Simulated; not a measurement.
All numbers below come from DFT PBE, scalar-relativistic, plane waves, PAW. Cutoff 420 eV, Γ-centred meshes of about 0.25 Å⁻¹ or finer for metals and 0.3 Å⁻¹ for insulators (2π included), Gaussian smearing. Collinear spin where magnetic atoms keep a moment.

This relaxed Mn₂VO₃ cell comes from a structure search over trial cells. It has opposed, unequal moments up to 2.5 μB.

```yaml
crystal:
  lattice:
    - [3.88750, 0.00000, 0.00000]
    - [0.00000, 3.88750, 0.00000]
    - [0.00000, 0.00000, 3.97831]
  atoms:
    - { symbol: Mn, position: [0.00000, 0.50000, 0.00000] }
    - { symbol: Mn, position: [0.50000, 0.00000, 0.00000] }
    - { symbol: V, position: [0.00000, 0.00000, 0.50000] }
    - { symbol: O, position: [0.50000, 0.50000, 0.00000] }
    - { symbol: O, position: [0.00000, 0.50000, 0.50000] }
    - { symbol: O, position: [0.50000, 0.00000, 0.50000] }
```

Question: Is this structure dynamically stable?

Answer: As far as tested, yes. The phonons on a 2×2×2 q mesh of the computed 6-atom cell show no imaginary mode. (Phonon run: 8×8×8 k mesh, Gaussian smearing of 0.10 eV.) The optical modes at Γ run from 151 to 519 cm⁻¹, and the highest mode on the mesh lies at 633 cm⁻¹. Mn is surrounded by 4 O at 1.94–1.99 Å, 4 Mn at 2.75 Å and 4 V at 2.78 Å; V has 4 O at 1.94 Å and 8 Mn at 2.78 Å; around O on a site of symmetry 4/mmm lie 4 Mn at 1.94 Å; O on a site of symmetry mmm has 2 V at 1.94 Å and 2 Mn at 1.99 Å.

In such compounds of Mn and V a zero gap at this level may well be an artefact, since no Hubbard U is applied. Phonons of metals hang on the k mesh and the smearing.

Wall times, where recorded: PBE cell relaxation (6 atoms), 3.4 min on one thread; PBE phonon run, 30 min on 3 threads. They ran on Intel Xeon at 2.7 GHz. Launch command of the longer: `dft run input.yaml --threads 3 --pin off --max-ram 7680MiB --backend cpu --events-out ev --progress --plain --runs-dir out`. Each time covers all that its run computed. The hosts were shared with other jobs. The program was a development build.
